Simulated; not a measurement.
**AcS (zincblende structure)**

The computed numbers are results of PBE, scalar-relativistic (no spin polarisation) in a plane-wave PAW code at 600 eV, 10×10×10 k-mesh, Gaussian smearing of 0.05 eV. The datasets are the program's generated set soft_2.

```xyz
2
Lattice="0.0000 3.3832 3.3832 3.3832 0.0000 3.3832 3.3832 3.3832 0.0000" Properties=species:S:1:pos:R:3 pbc="T T T"
Ac    0.0000    0.0000    0.0000
S     1.6916    1.6916    1.6916
```

The start was a prototype's sites filled with these elements, not a measured cell.

The geometry was relaxed with PBE and stays fixed; the gap of the first row includes a band path, the others are on their meshes. A negative pressure means that the level wants a smaller cell.

| level | k-mesh | gap (eV) | P (GPa) | f electrons (Löwdin) | rough cost (core-min) |
| --- | --- | --- | --- | --- | --- |
| PBE | 10×10×10 | metal | 0.0 | 0.38 | – |
| PBEsol | 10×10×10 | metal | -1.7 | 0.38 | 0.21 |
| PBE with spin–orbit coupling | 10×10×10 | metal | -0.2 | 0.36 | 1.5 |

And under r²SCAN (10×10×10): gap, pressure?

Gap zero (metallic), pressure 0.2 GPa; cost about 26 core-seconds.

Give the gap and the pressure for LDA (10×10×10).

Gap zero (metallic), pressure -2.7 GPa; cost about 13 core-seconds.

**Why the levels differ.**

To first order a pressure P at this geometry moves the equilibrium volume by ΔV/V ≈ P/B0, with B0 = 45 GPa from PBE's equation of state: PBE with spin–orbit coupling −0.16/44.7 = −0.4 %, about 38.6 Å³/atom; r²SCAN 0.16/44.7 = +0.4 %, about 38.9 Å³/atom; PBEsol −1.72/44.7 = −3.9 %, about 37.2 Å³/atom; LDA −2.70/44.7 = −6.1 %, about 36.4 Å³/atom (from 38.73). These are estimates, not relaxations, and those over 6 % overshoot where the cell shrinks, since it stiffens.

The pressures rise from LDA over PBEsol to PBE. The gradient terms favour an uneven density and so weaken the binding; PBEsol's are smaller than PBE's, and LDA has none.

The cell is a metal with an odd number of electrons, and spin polarisation wasn't tried.

Pressures are a third of the stress tensor's trace; costs are rough, on shared cores (Arm Neoverse V1).
